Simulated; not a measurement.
Cu Kα1 powder pattern (kinematic, no thermal factors).
| 2θ (°) | relative intensity |
| --- | --- |
| 11.26 | 25 |
| 18.30 | 8 |
| 21.54 | 42 |
| 22.63 | 10 |
| 25.99 | 58 |
| 28.41 | 4 |
| 29.26 | 46 |
| 34.23 | 2 |
| 34.73 | 58 |
| 37.09 | 100 |
| 38.88 | 5 |
| 39.09 | 29 |
| 41.66 | 2 |
| 43.29 | 13 |
| 43.48 | 62 |
| 43.89 | 7 |
| 47.92 | 23 |
| 50.10 | 13 |
| 51.36 | 2 |
| 53.46 | 34 |
| 53.78 | 13 |
| 54.82 | 2 |
| 54.98 | 21 |
| 58.29 | 3 |
| 58.77 | 3 |
| 60.38 | 11 |
| 60.68 | 1 |
| 62.08 | 3 |
| 62.10 | 5 |
| 63.95 | 12 |
| 65.03 | 1 |
| 65.34 | 18 |
| 68.18 | 5 |
| 71.14 | 3 |
| 71.27 | 28 |
| 71.55 | 1 |
| 72.12 | 7 |
| 74.58 | 3 |
| 74.60 | 6 |
| 76.30 | 4 |
| 78.12 | 5 |
| 79.00 | 11 |
| 79.26 | 8 |
| 80.25 | 7 |
| 83.05 | 2 |
| 83.46 | 1 |
| 83.98 | 18 |
| 84.85 | 2 |
| 86.35 | 1 |
| 86.37 | 4 |
| 88.02 | 5 |
| 89.27 | 4 |

The pattern is computed from a structure relaxed with DFT PBE+D3(BJ), scalar-relativistic, plane waves, PAW. No spin polarisation. Its elements are Ge, Rb, Zr.

**Question.** Give the structure.

**Answer.** RbZr2Ge4.
Space group P-4m2 (No. 115). a = 4.844 Å, b = 4.844 Å, c = 7.852 Å, α = 90.00°, β = 90.00°, γ = 90.00°
| atom | site | symmetry | x | y | z |
| --- | --- | --- | --- | --- | --- |
| Rb | 1d | -4m2 | 0.0000 | 0.0000 | 0.5000 |
| Zr | 1a | -4m2 | 0.0000 | 0.0000 | 0.0000 |
| Zr | 1b | -4m2 | 0.5000 | 0.5000 | 0.0000 |
| Ge | 2g | 2mm. | 0.5000 | 0.0000 | 0.1654 |
| Ge | 2f | 2mm. | 0.5000 | 0.5000 | 0.3406 |

A pattern alone doesn't exclude other cells with like lines; this is the one computed.

The structure comes from a generated guess; another structure or a mixture of phases may lie lower.

Wall times with 7 atoms in the input, where recorded: PBE+D3(BJ) cell relaxation, 7.8 min; PBE+D3(BJ) single point, 8.2 min. They ran on one thread of Intel Xeon at 2.5 GHz (Skylake/Cascade Lake). Launch command: `dft run input.yaml --threads 1 --pin off --max-ram 2560MiB --backend cpu --events-out ev --progress --plain --runs-dir out`. The times give a sense of scale, and aren't a controlled comparison. The hosts were shared with other jobs. The program was a development build.
